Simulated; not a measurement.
Ru2Pt: a bulk modulus from differences

It was reached by relaxing an invented guess, and it needn't be the stable form of this composition.

Computed with DFT PBE, scalar-relativistic, plane waves, PAW. The final run on the 3-atom cell used 420 eV, a Γ-centred 18×18×18 mesh, 0.10 eV smearing and no spin polarisation.

```
Ru Pt
1.0
    -1.36116    1.36116    5.83013
     1.36116   -1.36116    5.83013
     1.36116    1.36116   -5.83013
Ru Pt
2 1
Direct
  0.32504 0.32504 0.00000
  0.67496 0.67496 0.00000
  0.00000 0.00000 0.00000
```

The cell was set to several volumes, with shape and atoms relaxed at each where symmetry leaves them free. Pressure is positive in compression, and energies count from the lowest row. No row has a gap on its mesh.

| row | V (Å³/atom) | P (GPa) | ΔE (meV/atom) |
| --- | --- | --- | --- |
| 1 | 12.674 | 49.81 | 235.6 |
| 2 | 13.106 | 33.75 | 123.7 |
| 3 | 13.538 | ? | ? |
| 4 | 13.970 | 9.23 | 12.0 |
| 5 | 14.402 | -0.01 | 0.0 |
| 6 | 14.834 | -7.66 | 10.7 |
| 7 | 15.267 | -13.95 | 40.2 |
| 8 | 15.843 | -20.59 | 103.0 |

**Question.** Find B = −V·ΔP/ΔV from rows 4 and 6 and from rows 1 and 2, and from the two its slope B′ and its value B0 at zero pressure.

**Answer.** Rows 4 and 6 give −(13.970 + 14.834)/2 × (-7.66 − (9.23))/(14.834 − 13.970) = 281.5 GPa at a mean pressure of 0.79 GPa. Rows 1 and 2 give −(12.674 + 13.106)/2 × (33.75 − (49.81))/(13.106 − 12.674) = 479.2 GPa at a mean pressure of 41.78 GPa. So B′ = (479.2 − 281.5)/(41.78 − (0.79)) = 4.82 and B0 = 281.5 − 4.82 × (0.79) = 277.7 GPa. A third-order Birch–Murnaghan fit to all the energies gives B0 = 279.1 GPa and B′ = 5.3.

**Question.** Estimate the pressure and energy of row 3.

**Answer.** From row 5, V0 = 14.402 × (1 + (-0.01)/277.7) = 14.401 Å³/atom. Murnaghan's form P = (B0/B′)·[(V0/V)^B′ − 1] gives (277.7/4.82) × [(14.401/13.538)^4.82 − 1] = 19.99 GPa; the computed pressure is 20.36 GPa, so the estimate is off by -0.37 GPa. The work of compression from row 4, with the mean of the two pressures, gives ΔE = 12.0 + (19.99 + 9.23)/2 × (13.970 − 13.538)/160.2 × 1000 = 51.4 meV/atom (1 eV/Å³ = 160.2 GPa); the computed value is 51.4 meV/atom.

These runs have no spin–orbit coupling, which can matter for Pt. All volumes keep the k mesh of the relaxed cell. A later test with randomly moved atoms came back to the same energy, though modes that don't fit the test's cell weren't probed.

Wall-clock times with 3 atoms in the input, where recorded: PBE cell relaxation (2 runs), 9.2 to 39 s each; PBE fixed-volume relaxation (7 runs), 30 to 44 s each. They ran on one thread of AMD EPYC 9R45 (Zen 5). Launch command: `dft run input.yaml --threads 1 --pin off --max-ram 2560MiB --backend cpu --events-out ev --progress --plain --runs-dir out`. The times give a sense of scale, and aren't a controlled comparison. The hosts were shared with other jobs. The program was a development build.
